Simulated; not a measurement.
## Calculated electric field gradients for InSb at a changed volume

The cell is a structure deposited in the COD, relaxed with PBE at fixed cell and then changed (volume scaled by 0.94, ions relaxed).

```xyz
4
Lattice="5.2476 0.0000 0.0000 0.0000 5.5954 0.0000 0.0000 0.0000 3.0005" Properties=species:S:1:pos:R:3 pbc="T T T"
In    0.0000    0.0000    0.4344
In    2.6238    2.7977   -0.4344
Sb    2.6238    0.0000    2.0804
Sb    0.0000    2.7977    0.9201
```

Atoms are numbered from 1 in the order listed; like atoms form one site, named after its first atom.

All values are calculated (DFT, PBE, plane waves and PAW, scalar-relativistic, 420 eV cutoff, Γ-centred 9×8×15 k-points, Fermi–Dirac smearing 0.05 eV), not measured.

Conventions: |V_zz| ≥ |V_yy| ≥ |V_xx|, η = (V_xx − V_yy)/V_zz, C_Q = eQV_zz/h. Directions are in the Cartesian axes of the cell vectors above, for the atom listed; none is given where the gradient is under 0.02 or η is above 0.95.

| site | first atom | first shell | V_zz (10²¹ V/m²) | η | direction of V_zz (x, y, z) |
| --- | --- | --- | --- | --- | --- |
| In | 1 | 6 Sb at 2.84–3.10 Å, 2 In at 3.00 Å | -5.05 | 0.45 | 0.00 1.00 0.00 |
| Sb | 3 | 6 In at 2.84–3.10 Å, 2 Sb at 3.00 Å; also 2 In at 3.76 Å | -12.01 | 0.95 | 0.00 1.00 0.00 |

The run finds no gap above 0.1 eV (a metal, or nearly one), so the gradients can move by 10 % or more with the k-mesh. Without spin–orbit coupling (the program notes it for In and Sb) the gradients can shift by some per cent, and by up to a factor of two, as the program warns. With these PAW files V_zz is typically within 2 to 3 % of all-electron values, but misses above 10 % occur on Sb. At this changed cell the PBE pressure is 21 GPa. Where η is near 1 the sign of V_zz means little.

The relaxation (5 steps) took 2.3 min of wall time (2.3 min of CPU time) and 0.87 GiB at its peak, on 1 thread of Intel Xeon Platinum 8259CL CPU @ 2.50GHz (Skylake/Cascade Lake) (x86_64; 16 cores open to the job, memory cap 3.0 GiB, no GPU), a shared host with a load of 0.5 a core.
